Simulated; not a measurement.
# AlCu: pressure up to the limit of the methods

An exercise on one series of results from a longer session: the logs are not shown, and one member is left open.

Method: DFT r²SCAN, with the methods named in each step.

1 further run of the same task is left out (it didn't finish).

**The structure to begin with**

The structure is cubic, space group Fm-3m (No. 225). The conventional cell has a = 4.995 Å, b = 4.995 Å, c = 4.995 Å, α = 90.00°, β = 90.00°, γ = 90.00°. Around Cu (site symmetry m-3m) lie 6 Al at 2.50 Å. Around Al (site symmetry m-3m) lie 6 Cu at 2.50 Å.

Structure file:

```cif
data_structure
_symmetry_space_group_name_H-M 'P 1'
_symmetry_Int_Tables_number 1
_cell_length_a 3.5322
_cell_length_b 3.5322
_cell_length_c 3.5322
_cell_angle_alpha 60.000
_cell_angle_beta 60.000
_cell_angle_gamma 60.000
_cell_volume 31.16
loop_
_atom_site_label
_atom_site_type_symbol
_atom_site_fract_x
_atom_site_fract_y
_atom_site_fract_z
_atom_site_occupancy
Cu1 Cu 0.00000 0.00000 0.00000 1
Al1 Al 0.50000 0.50000 0.50000 1
```

Whether this phase is the stable one at these pressures isn't tested.

Atoms are numbered in the order of the input: Cu1, Al2.

Set-up of the first run:

input.yaml reads:

```yaml
crystal:
  lattice:
    - [0.0, 2.49762506, 2.49762506]
    - [2.49762506, 0.0, 2.49762506]
    - [2.49762506, 2.49762506, 0.0]
  atoms:
    - { symbol: Cu, position: [0.0, 0.0, 0.0] }
    - { symbol: Al, position: [0.5, 0.5, 0.5] }
kpoints:
  mp_grid: { grid: [13, 13, 13] }
  band_path:
    path:
      - [0.0, 0.0, 0.0]
      - [0.5, 0.0, 0.5]
      - [0.625, 0.25, 0.625]
      - [0.375, 0.375, 0.75]
      - [0.0, 0.0, 0.0]
      - [0.5, 0.5, 0.5]
      - [0.5, 0.25, 0.75]
      - [0.5, 0.0, 0.5]
    npoints: 14
scf:
  occupations: { method: fermi_dirac, width: 0.08 }
hamiltonian:
  xc: r2scan
  pseudopotentials: { kind: all_electron, lapw: { basis_error: 0.001 } }
output:
  forces: true
  stress: true
  eigenvalues: true
  populations: true
  dos: { projected: true, de: 0.2, e_range: [-14, 8] }
```

Launch:

```sh
$ dft run input.yaml --threads 1 --pin off --max-ram 2048MiB --backend cpu --events-out ev --progress --plain --runs-dir out
```

Steps of the session up to this table: The reference volume, LAPW; Volume scaled by 1, crystal datasets; Volume scaled by 0.94, LAPW; Volume scaled by 0.94, crystal datasets; Volume scaled by 0.88, LAPW; Volume scaled by 0.8, LAPW; Volume scaled by 0.72, LAPW; Volume scaled by 0.64, LAPW; Volume scaled by 0.55, LAPW; Volume scaled by 0.55, crystal datasets.

One of the session's tables, all rows but one given; the rest of the session is left out.

```
              method  volume over the first  volume (Å³/atom)  pressure (GPa)
                LAPW                      1            15.581            0.13
                LAPW                   0.94            14.646            6.35
                LAPW                   0.88            13.711           15.04
                LAPW                    0.8            12.464           32.27
                LAPW                   0.72            11.218           59.64
                LAPW                   0.64             9.972          104.19
                LAPW                   0.55             8.569          192.11
                 PAW                      1            15.581            0.03
                 PAW                   0.94                 ?               ?
                 PAW                   0.88            13.711           14.93
                 PAW                    0.8            12.464           32.19
                 PAW                   0.72            11.218           59.66
                 PAW                   0.64             9.972          104.28
                 PAW                   0.55             8.569          191.84
PAW (level accurate)                   0.55             8.569          192.44
    crystal datasets                      1            15.581            0.13
    crystal datasets                   0.94            14.646            6.35
    crystal datasets                   0.55             8.569          192.11
```

**Question.** Estimate the row for PAW, 0.94.

**Answer.** volume (Å³/atom): 14.646; pressure (GPa): 6.24.

Caveats from the session: Rows by PAW come from runs of the same series that aren't printed here. Warnings in the runs' records: crystal datasets made.

Timing: 19 timed runs behind this (inputs of 2 atoms) took 4.1 to 25 s of wall time each (median 18 s), on one thread of Arm Neoverse V2. The hosts were shared with other jobs. The program was a development build.
